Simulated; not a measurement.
Competing defect configurations in cubic perovskite CsCaF3, charge 0

Calculated with an electronic-structure code (density functional theory, PAW, plane waves); no spin–orbit coupling unless a column names it. Supercell Cs8Ca8F24Al, charge 0, a = 8.989 Å, b = 8.989 Å, c = 8.989 Å, α = 90.00°, β = 90.00°, γ = 90.00°, the single k point (¼, ¼, ¼). All starts hold the same atoms, so total energies compare directly. Each was relaxed with PBEsol in a fixed cell; other functionals are single points on PBEsol atoms.

Starts (places in fractions of the cell):
- start 1: Al started on a F site and F started in the widest void, 2.25 Å apart at the start at (0.250, 0.250, 0.500; 0.000, 0.250, 0.500)
- start 2: Al started in the widest void at (0.250, 0.500, 0.500)
- start 3: Al started midway between two neighbours at (0.375, 0.375, 0.500)
- start 4: Al started at a second open point at (0.500, 0.750, 0.500)
- start 5: an added Al started as a split pair with a Ca atom at (0.250, 0.250, 0.250)
- start 6: an added Al started as a split pair with a F atom at (0.250, 0.250, 0.500)

Problem. Which start is likely to end lowest, and by about how much?

Solution. PBEsol: start 3, by 0.00 eV over the next; r²SCAN: start 1, by 0.09 eV over the next.

```csv
start,PBEsol energy above the lowest (eV),r²SCAN energy above the lowest (eV),"moment (μB, PBEsol)",nearest atoms at the end (Å)
start 1,0.00,0.00,1.0,"F 1.78, F 1.92, Ca 2.72, F 2.92"
start 2,0.22,0.40,1.0,"F 1.87, F 2.82, Ca 2.91, Ca 2.91"
start 3,0.00,0.09,1.0,"F 1.81, F 1.93, Ca 2.78, Ca 2.86"
start 4,0.22,0.40,1.0,"F 1.87, F 2.82, Ca 2.90, Ca 2.91"
start 5,0.02,0.13,1.0,"F 1.88, F 1.92, Ca 2.83, Cs 2.94"
start 6,0.04,0.15,1.0,"F 1.90, F 1.90, Ca 2.82, Cs 2.93"
```

The functionals order the lowest ends differently, within small differences. By r²SCAN the Boltzmann weight of the second against the lowest is about 0.3 at 1000 K, before site counts and vibrations. In start 1, start 3 an atom moved over 1.2 Å, so the end is another structure than the start's name says.

Nearest atoms count from the first placed atom, else from the first vacant site. Each end is a point of small forces, not tested as a minimum, and a lower structure may exist that no start reached. The ideal cubic host may itself distort, and open points of one kind can be equal by symmetry.

Time and hardware: 12 timed runs behind this (inputs of 41 atoms) needed 60 s to 4 min of wall time each (median 1.8 min), on 7 threads of Arm Neoverse V2. Among them: r2SCAN single point (6 runs), 60 to 67 s each; PBEsol relaxation (5 runs), 2.4 to 4 min each. Launch command: `dft run in.yaml --threads 7 --pin off --max-ram 13300MiB --runs-dir r --events-out ev --progress --plain`. This isn't a like-for-like benchmark. The machines were shared with other jobs. The program was a development build.
